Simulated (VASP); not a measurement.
# Ni5C2 in VASP: a series of runs, part 2 of 2

VASP 6.6.1.

**4. Single point, optB88-vdW, collinear spin, ferromagnetic start**

INCAR

```
SYSTEM = Ni5C2
PREC = Accurate
ENCUT = 520
EDIFF = 1E-6
ISMEAR = -1
SIGMA = 0.05
LREAL = .False.
LASPH = .True.
NELM = 100
ALGO = Fast
ISIF = 2
LWAVE = .False.
LCHARG = .False.
ISPIN = 2
MAGMOM = 1 1 1 1 1 0 0
LORBIT = 11
LMAXMIX = 4
GGA = BO
LUSE_VDW = .True.
AGGAC = 0.0
PARAM1 = 0.1833333333
PARAM2 = 0.22
NBANDS = 42
```

KPOINTS

```
Automatic mesh
0
Gamma
  12 12 1
  0 0 0
```

POSCAR

```
Ni5C2
1.0
    2.4920000000      0.0000000000      0.0000000000
   -1.2460000000      2.1581353062      0.0000000000
    0.0000000000      0.0000000000     24.1360000000
Ni C
5 2
Direct
    0.0000000000      0.0000000000      0.2693072589
    0.3333333333      0.6666666667      0.3535797149
    0.6666666667      0.3333333333      0.4378521710
    0.0000000000      0.0000000000      0.5221246271
    0.3333333333      0.6666666667      0.6063970832
    0.3333333333      0.6666666667      0.7306927411
    0.6666666667      0.3333333333      0.7306927411
```

Potentials or basis: VASP PAW PBE potentials, release 64 (Ni, C).

On the command line:

```bash
> cat potpaw_PBE.64/Ni/POTCAR potpaw_PBE.64/C/POTCAR > POTCAR
> mpirun -np 1 vasp_std > vasp.out
```

OUTCAR:

```text
SYSTEM = Ni5C2
   PREC = Accurate
   ENCUT = 520
   EDIFF = 1E-6
   ISMEAR = -1
   LREAL = .False.
   LASPH = .True.
   NELM = 100
   ISIF = 2
   ISPIN = 2
   LORBIT = 11
   GGA = BO

 ion  position               nearest neighbor table
   1  0.000  0.000  0.269-   2 2.49   2 2.49   2 2.49
   2  0.333  0.667  0.354-   1 2.49   1 2.49   1 2.49   3 2.49   3 2.49   3 2.49
   3  0.667  0.333  0.438-   2 2.49   4 2.49   2 2.49   4 2.49   4 2.49   2 2.49
   4  0.000  0.000  0.522-   3 2.49   5 2.49   3 2.49   5 2.49   3 2.49   5 2.49
   5  0.333  0.667  0.606-   4 2.49   4 2.49   4 2.49
   6  0.333  0.667  0.731-   7 1.44   7 1.44   7 1.44
   7  0.667  0.333  0.731-   6 1.44   6 1.44   6 1.44

  LATTYP: Found a hexagonal cell.
 ALAT       =     2.4920000000
 C/A-ratio  =     9.6853932584

  Lattice vectors:

 A1 = (   2.4920000000,   0.0000000000,   0.0000000000)
 A2 = (  -1.2460000000,   2.1581353062,   0.0000000000)
 A3 = (   0.0000000000,   0.0000000000,  24.1360000000)

Analysis of symmetry for initial positions (statically):
=====================================================================
 Subroutine PRICEL returns:
 Original cell was already a primitive cell.

 Routine SETGRP: Setting up the symmetry group for a
 hexagonal supercell.

 Subroutine GETGRP returns: Found  6 space group operations
 (whereof  6 operations were pure point group operations)
 out of a pool of 24 trial point group operations.

The static configuration has the point symmetry C_3v.

Analysis of symmetry for dynamics (positions and initial velocities):
=====================================================================
 Subroutine PRICEL returns:
 Original cell was already a primitive cell.

 Routine SETGRP: Setting up the symmetry group for a
 hexagonal supercell.

 Subroutine GETGRP returns: Found  6 space group operations
 (whereof  6 operations were pure point group operations)
[... 185 lines left out ...]
      3      -5.6161      1.00000
      4      -5.1205      1.00000
      5      -3.8851      1.00000
      6      -2.7552      1.00000
[... 825 lines left out ...]
     40      10.4402      0.00000
     41      11.5924      0.00000
 Fermi energy:         2.3288363801

 spin component 2

 k-point     1 :       0.0000    0.0000    0.0000
  band No.  band energies     occupation
      1     -17.0110      1.00000
      2      -6.2405      1.00000
      3      -5.6109      1.00000
      4      -5.1215      1.00000
      5      -3.8536      1.00000
      6      -2.5770      1.00000
[... 825 lines left out ...]
     40      10.6331      0.00000
     41      11.7726      0.00000
 [bands above 41 left out]

------------------------ aborting loop because EDIFF is reached ----------------------------------------

  FORCE on cell =-STRESS in cart. coord.  units (eV):
  Direction    XX          YY          ZZ          XY          YZ          ZX
  --------------------------------------------------------------------------------------
  -------------------------------------------------------------------------------------
  Total       -3.4360000     -3.4360000     -1.0609712      0.0000000      0.0000000      0.0000000
  in kB      -42.4103378    -42.4103378    -13.0955021      0.0000000      0.0000000      0.0000000
  external PRESSURE =     -32.6387259 kB  Pullay stress =       0.0000000 kB

 VOLUME and BASIS-vectors are now :
 -----------------------------------------------------------------------------
  energy-cutoff  :      520.00
  volume of cell :      129.81
      direct lattice vectors                 reciprocal lattice vectors
     2.492000000  0.000000000  0.000000000     0.401284109  0.231681488  0.000000000
    -1.246000000  2.158135306  0.000000000     0.000000000  0.463362977  0.000000000
     0.000000000  0.000000000 24.136000000     0.000000000  0.000000000  0.041431886

 POSITION                                       TOTAL-FORCE (eV/Angst)
 -----------------------------------------------------------------------------------
      0.00000      0.00000      6.50000         0.000000     -0.000000      0.192222
     -0.00000      1.43876      8.53400         0.000000      0.000000     -0.108439
      1.24600      0.71938     10.56800        -0.000000      0.000000      0.015602
      0.00000      0.00000     12.60200        -0.000000      0.000000      0.090888
     -0.00000      1.43876     14.63600         0.000000     -0.000000     -0.218482
     -0.00000      1.43876     17.63600        -0.000000      0.000000     -0.031443
      1.24600      0.71938     17.63600        -0.000000      0.000000      0.059652
 -----------------------------------------------------------------------------------
    total drift:                                0.000000     -0.000000      0.001459

  FREE ENERGIE OF THE ION-ELECTRON SYSTEM (eV)
  ---------------------------------------------------
  free  energy   TOTEN  =       -27.9492404713 eV

  energy  without entropy=      -27.8701886857  energy(sigma->0) =      -27.90971458

Total vdW correction in eV:     10.6456025

 total charge

# of ion       s       p       d       tot
------------------------------------------
    1        0.488   0.368   8.334   9.190
    2        0.492   0.481   8.346   9.320
    3        0.499   0.485   8.343   9.327
    4        0.492   0.481   8.346   9.319
    5        0.488   0.373   8.348   9.210
    6        0.851   1.763   0.000   2.614
    7        0.852   1.758   0.000   2.611
--------------------------------------------------
tot          4.163   5.710  41.717  51.590

 magnetization (x)

# of ion       s       p       d       tot
------------------------------------------
    1       -0.003  -0.020   0.683   0.660
    2       -0.007  -0.023   0.705   0.675
    3       -0.005  -0.022   0.680   0.653
    4       -0.007  -0.022   0.706   0.677
    5       -0.003  -0.019   0.671   0.649
    6       -0.000  -0.001   0.000  -0.002
    7        0.000   0.006   0.000   0.007
--------------------------------------------------
tot         -0.025  -0.101   3.445   3.319
```

OSZICAR:

```text
N       E                     dE             d eps       ncg     rms          rms(c)
DAV:   1     0.477258892281E+03    0.47726E+03   -0.25762E+04  3192   0.159E+03
DAV:   2     0.192497231187E+02   -0.45801E+03   -0.42355E+03  3304   0.351E+02
DAV:   3    -0.318963415961E+02   -0.51146E+02   -0.47721E+02  3700   0.141E+02
[... 43 lines left out ...]
RMM:  47    -0.279491681806E+02   -0.20068E-03   -0.22870E-04  3628   0.364E-02    0.181E-03
RMM:  48    -0.279492285745E+02   -0.60394E-04   -0.23398E-05  2953   0.131E-02    0.655E-04
RMM:  49    -0.279492697642E+02   -0.41190E-04   -0.81869E-05  2820   0.982E-03    0.197E-03
RMM:  50    -0.279492578920E+02    0.11872E-04   -0.33886E-03  2909   0.165E-02    0.306E-04
RMM:  51    -0.279492399026E+02    0.17989E-04   -0.20947E-04  2965   0.257E-02    0.229E-04
RMM:  52    -0.279492404713E+02   -0.56870E-06   -0.58024E-06  2272   0.514E-03
   1 F= -.27949240E+02 E0= -.27909715E+02  d E =-.790518E-01  mag=     3.2751
```

stdout:

```text
POSCAR found type information on POSCAR NiC
 POSCAR found :  2 types and       7 ions
 scaLAPACK will be used
 -----------------------------------------------------------------------------
|                                                                             |
|                                                                             |
[... 17 lines left out ...]
 -----------------------------------------------------------------------------

 LDA part: xc-table for (Slater+PW92), standard interpolation
 POSCAR, INCAR and KPOINTS ok, starting setup
 FFT: planning ... GRIDC
 FFT: planning ... GRID_SOFT
 FFT: planning ... GRID
 WAVECAR not read
 entering main loop
WARNING in EDDRMM: call to ZHEGV failed, returncode =   8  4     33
```

Wall time 11 min (1 thread of AMD EPYC 9R45 (Zen 5), shared host); peak memory 0.74 GiB.

What came out:

```yaml
Free_energy: -27.9492 eV
Largest_force: 0.218 eV/Å
Band_gap_on_the_k_mesh: none (metal or under the smearing width)
Net_moment: 3.28 μB per cell
Site_moments: Ni +0.66, +0.68, +0.65; C -0.00, +0.01 μB
Valence_electrons_inside_the_program's_atomic_spheres: Ni 9.19, 9.32, 9.33, 9.21; C 2.61
```

Forces in eV/Å, atoms in the order of the input:
```
Ni   0.000  0.000  0.192
Ni   0.000  0.000 -0.108
Ni   0.000  0.000  0.016
Ni   0.000  0.000  0.091
Ni   0.000  0.000 -0.218
C    0.000  0.000 -0.031
C    0.000  0.000  0.060
```

Caveat: the PAW data sets were made with another functional, which shifts forces and pressure a little.

**5. Summary**

| level | gap on the mesh (eV) | moment (μB) | largest force (eV/Å) |
| --- | --- | --- | --- |
| vdW-DF | none | 3.31 | 0.14 |
| vdW-DF2 | none | 3.17 | 0.33 |
| optB88-vdW | none | 3.28 | 0.22 |

Alike in all rows: task single point; potentials or basis VASP PAW PBE potentials, release 64 (Ni, C); spin collinear, ferromagnetic start; cell as given; k mesh 12 × 12 × 1; cutoff (eV) 520; smearing fermi-dirac 0.05 eV.

Every run on the cell as given and a fine mesh finds a metal.

Caveats: the PAW data sets were made with another functional, which shifts forces and pressure a little.

Absolute energies hang on the potentials; compare differences alone.
